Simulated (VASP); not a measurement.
Runs of VASP 6.6.1 on SiS2. The cell holds a sheet with vacuum, 3 atoms: a = 4.442 Å, b = 4.442 Å, c = 23.800 Å, α = 90.00°, β = 90.00°, γ = 120.00°. The cell was built by a generator and needn't be a form met in nature.

```tsv
cell	k mesh	gap on the mesh (eV)	work function (eV)
P6/mmm, 135.59 Å³/atom	6 × 6 × 1	none	(a)
P6/mmm, 135.59 Å³/atom	12 × 12 × 1	none	4.79
P6/mmm, 132.8 Å³/atom	6 × 6 × 1	none	-
P6/mmm, 134.88 Å³/atom	12 × 12 × 1	none	4.77
```

Alike in all rows: task single point; level PBE; potentials or basis VASP PAW PBE potentials, release 64 (Si, S); no spin polarisation; cutoff (eV) 520; smearing gaussian 0.1 eV.

Question: Estimate the missing entries.

Answer: (a) 4.65.

A gap of «none» marks a metal or a gap under the smearing width.

Cost: 4 timed runs behind this (PBE single point; inputs of 3 atoms) needed 86 s to 3.1 min of wall time each, on one MPI rank of Intel Xeon Platinum 8488C (Sapphire Rapids). The hosts were shared with other jobs, which can slow a run.
